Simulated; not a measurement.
CdIn$_{2}$O$_{4}$ (Fd-3m) at 2 levels of theory

One geometry, relaxed with PBE; plane waves with PAW potentials, scalar-relativistic. No spin polarisation. Gaps are the least over mesh and band path; pressure is positive in compression.

```xyz
14
Lattice="0.0000 4.6581 4.6581 4.6581 0.0000 4.6581 4.6581 4.6581 0.0000" Properties=species:S:1:pos:R:3 pbc="T T T"
Cd    0.0000    0.0000    0.0000
Cd    2.3290    2.3290    2.3290
In    3.4936    3.4936    5.8226
In    3.4936    5.8226    3.4936
In    5.8226    3.4936    3.4936
In    5.8226    5.8226    5.8226
O     8.0303    5.9439    5.9439
O     5.9439    5.9439    8.0303
O     5.9439    8.0303    5.9439
O     8.0303    8.0303    8.0303
O     3.6149    5.7013    5.7013
O     5.7013    3.6149    5.7013
O     5.7013    5.7013    3.6149
O     3.6149    3.6149    3.6149
```

```tsv
level	cutoff (eV)	k mesh	gap (eV)	pressure (GPa)
PBE	420	6×6×6	0.92	0.0
```

Question: What comes out on the same cell with PBEsol?

Answer:
| level | cutoff (eV) | k mesh | gap (eV) | pressure (GPa) |
| --- | --- | --- | --- | --- |
| PBEsol | 420 | 6×6×6 | 0.81 | -5.3 |

The cell was reached from a generator's guess, though it ends in a space group that the part of the Crystallography Open Database at hand lists for this formula.

Wall-clock times with 14 atoms in the input, where recorded: PBE cell relaxation (2 runs), 7.4 to 27 s each; PBEsol single point, 65 s; PBE single point, 68 s. They ran on one thread of Intel Xeon 6975P-C (Granite Rapids). This isn't a like-for-like benchmark. The hosts were shared, so the times are rough. The program was a development build.
